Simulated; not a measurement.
Method: DFT PBE, scalar-relativistic, plane waves, PAW. Several structures of MgCdTe3 were relaxed, and the powder pattern of one of them was computed from 10° to 70° in 2θ (λ = 1.5406 Å; lines under 1 % are left out).

Cu Kα1 powder pattern (kinematic, no thermal factors).
```json
{"2θ (°)": "16.61", "relative intensity": "98"}
{"2θ (°)": "18.95", "relative intensity": "43"}
{"2θ (°)": "31.67", "relative intensity": "35"}
{"2θ (°)": "33.01", "relative intensity": "36"}
{"2θ (°)": "33.59", "relative intensity": "100"}
{"2θ (°)": "35.54", "relative intensity": "15"}
{"2θ (°)": "38.45", "relative intensity": "23"}
{"2θ (°)": "40.47", "relative intensity": "59"}
{"2θ (°)": "41.94", "relative intensity": "19"}
{"2θ (°)": "45.05", "relative intensity": "13"}
{"2θ (°)": "48.00", "relative intensity": "6"}
{"2θ (°)": "51.38", "relative intensity": "10"}
{"2θ (°)": "53.18", "relative intensity": "9"}
{"2θ (°)": "55.16", "relative intensity": "24"}
{"2θ (°)": "55.81", "relative intensity": "7"}
{"2θ (°)": "58.03", "relative intensity": "7"}
{"2θ (°)": "58.87", "relative intensity": "12"}
{"2θ (°)": "59.20", "relative intensity": "2"}
{"2θ (°)": "61.86", "relative intensity": "17"}
{"2θ (°)": "62.95", "relative intensity": "5"}
{"2θ (°)": "65.02", "relative intensity": "4"}
{"2θ (°)": "66.11", "relative intensity": "5"}
{"2θ (°)": "66.16", "relative intensity": "13"}
{"2θ (°)": "67.36", "relative intensity": "4"}
{"2θ (°)": "69.24", "relative intensity": "24"}
```

Task: Which structure gives it?
A.

Space group R32:H (No. 155). a = 7.928 Å, b = 7.928 Å, c = 9.742 Å, α = 90.00°, β = 90.00°, γ = 120.00°
| atom | site | symmetry | x | y | z |
| --- | --- | --- | --- | --- | --- |
| Mg | 3b | 32 | 0.3333 | 0.6667 | 0.1667 |
| Cd | 3a | 32 | 0.0000 | 0.0000 | 0.0000 |
| Te | 9e | .2 | 0.9855 | 0.3188 | 0.1667 |

B.

Space group P6/mmm (No. 191). a = 6.414 Å, b = 6.414 Å, c = 5.521 Å, α = 90.00°, β = 90.00°, γ = 120.00°
```
atom  site  symmetry       x       y       z
  Mg    1b     6/mmm  0.0000  0.0000  0.5000
  Cd    1a     6/mmm  0.0000  0.0000  0.0000
  Te    3f       mmm  0.5000  0.0000  0.0000
```

C.

Space group Pm-3m (No. 221). a = 5.501 Å, b = 5.501 Å, c = 5.501 Å, α = 90.00°, β = 90.00°, γ = 90.00°
```csv
atom,site,symmetry,x,y,z
Mg,1a,m-3m,0.0000,0.0000,0.0000
Cd,1b,m-3m,0.5000,0.5000,0.5000
Te,3d,4/mm.m,0.0000,0.0000,0.5000
```

D.

Space group R-3m:H (No. 166). a = 6.655 Å, b = 6.655 Å, c = 14.037 Å, α = 90.00°, β = 90.00°, γ = 120.00°
| atom | site | symmetry | x | y | z |
| --- | --- | --- | --- | --- | --- |
| Mg | 3a | -3m | 0.0000 | 0.0000 | 0.0000 |
| Cd | 3b | -3m | 0.3333 | 0.6667 | 0.1667 |
| Te | 9e | .2/m | 0.1667 | 0.3333 | 0.3333 |

Result: D. Its strongest line, at 2θ = 33.59°, has d = λ/(2 sin θ) = 2.666 Å and is the (2 0 2) reflection of the conventional R-3m cell with a = 6.655 Å, c = 14.037 Å. The others have their strongest lines at 35.7° (A); 16.0° (B); 28.1° (C).

The cells needn't be stable.
